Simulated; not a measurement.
All numbers below come from DFT PBE, scalar-relativistic, plane waves, PAW. All cells share a 420 eV cutoff and Γ-centred k meshes spaced at most about 0.3 Å⁻¹ (about 0.25 or finer for metals, 2π included). No spin polarisation in the final relaxations.

Temperature and zero-point effects are left out.

Two forms of As3O2 were relaxed alike.

A.

```xyz
5
Lattice="2.8765 1.6608 2.7190 -2.8765 1.6608 2.7190 0.0000 -3.3215 2.7190" Properties=species:S:1:pos:R:3 pbc="T T T"
As   -1.1878    1.6608    2.7190
As   -0.8444   -1.8591    2.7190
As    2.0322    0.1983    2.7190
O     0.0000    0.0000    2.7106
O     0.0000    0.0000    5.4465
```

B.

```xyz
5
Lattice="5.0807 0.0000 0.0000 -2.5403 4.4000 0.0000 0.0000 0.0000 4.3385" Properties=species:S:1:pos:R:3 pbc="T T T"
As    1.0319    1.7874    0.0000
As    3.0168    0.0000    0.0000
As   -1.5084    2.6127    0.0000
O     0.0000    2.9333    1.4550
O     2.5403    1.4667    2.8835
```

**Question.** Which form is favoured at zero pressure, and by what margin per atom?

**Answer.** A is lower, by 237 meV/atom. A has space group R32 (No. 155), 15.6 Å³/atom and no gap on its mesh; B has space group P321 (No. 150), 19.4 Å³/atom and no gap. Counting O atoms around As (those within 1.25 times the shortest such distance or 1.15 times the sum of covalent radii), A and B both have As 2. Both come from invented guesses.

Weakly bound directions are ill-defined at this level, which has no dispersion term (P321), and this can change margins and order among such cells. In R32, P321 an odd number of electrons in the primitive cell allows no gap without spin; a larger cell or a magnetic state could open one. A magnetic state wasn't ruled out in cells without spin, among them R32, P321. Cells relaxed within their symmetry can be saddle points.

Time and hardware: of two of the runs behind this (PBE cell relaxation; inputs of 5 atoms), the shorter needed 3.7 min of wall time and the longer 9.9 min, on one thread of Arm Neoverse N1. Launch command: `dft run input.yaml --threads 1 --pin off --max-ram 2560MiB --backend cpu --events-out ev --progress --plain --runs-dir out`. The hosts were shared, and the program was a development build.
